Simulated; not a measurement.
The calculation used DFT PBE, scalar-relativistic, plane waves, PAW, and for the lanthanide a 4f-in-core norm-conserving potential. All cells share a 690 eV cutoff and Γ-centred k meshes spaced at most about 0.3 Å⁻¹ (about 0.25 or finer for metals, 2π included). No spin polarisation.

The zero of energy is the elements' standard structures at the same level; no fitted shifts are applied.

These are static total energies at zero pressure. Only the structures computed here compete, so a lower one can exist. These runs have no spin–orbit coupling, which can matter for Te. The reference form of Te is held partly by dispersion forces, which this level lacks.

A search for HoAlTe₃ gave 4 distinct relaxed structures. Coordination counts Te atoms around Al and Ho (those within 1.25 times the shortest such distance or 1.15 times the sum of covalent radii, 1.27 where that leaves under three; the shortest distance is added where it exceeds 1.18 times the sum of covalent radii). Cells relaxed within their symmetry can be saddle points.

Question: Which structure of HoAlTe₃ came out lowest?

Answer: The one with space group Amm2 (No. 38), reached from: CsTlF3 type (Amm2). It has a = 5.737 Å, b = 6.426 Å, c = 10.589 Å, 39.0 Å³/atom, no gap on the mesh. Ho has 2 Te at 2.89 Å, 4 Te at 3.07–3.12 Å and 2 Al at 3.74 Å; Al has 1 Te at 2.72 Å, 4 Te at 3.28 Å and 2 Ho at 3.74 Å; around Te on a site of symmetry m lie 2 Ho at 3.07–3.12 Å, 2 Te at 3.16–3.26 Å and 2 Al at 3.28 Å; around Te on a site of symmetry mm2 lie 1 Al at 2.72 Å and 2 Ho at 2.89 Å. Its energy over the elements is −0.44 eV/atom. A negative formation energy is needed for stability but isn't enough: competing phases decide. An observed structure of this formula, if there is one, may be missing.

```
Ho Al Te
1.0
     5.73716    0.00000    0.00000
     0.00000    3.21311    5.29428
     0.00000   -3.21311    5.29428
Ho Al Te
1 1 3
Direct
  0.00000 0.44123 0.44123
  0.50000 0.21411 0.21411
  0.00000 0.43859 0.94662
  0.50000 0.47115 0.47115
  0.00000 0.94662 0.43859
```

Question: How much higher is the Pm-3m structure with 30.0 Å³/atom and coordination Ho 12, Al 6 (reached from: NaNbO3 type (Pm-3m))?

Answer: 197 meV/atom. It has the cubic perovskite type. It has no gap on its mesh.

Question: How much higher is the P6/mmm structure with 37.7 Å³/atom and coordination Ho 12 from 4.2 Å, Al 6 from 3.2 Å (reached from: random cell)?

Answer: 0.79 eV/atom. It has no gap on its mesh.

Some candidate types were left out of the draw beforehand, so a known form may be missing.

The lanthanide is trivalent by construction, without f bands, f moments or other valences. The reference runs of the other elements, and any phases without the lanthanide, used 420 eV, which shifts energies against them by under 10 meV/atom. The lanthanide's reference is the lowest of its hcp, dhcp and fcc cells.
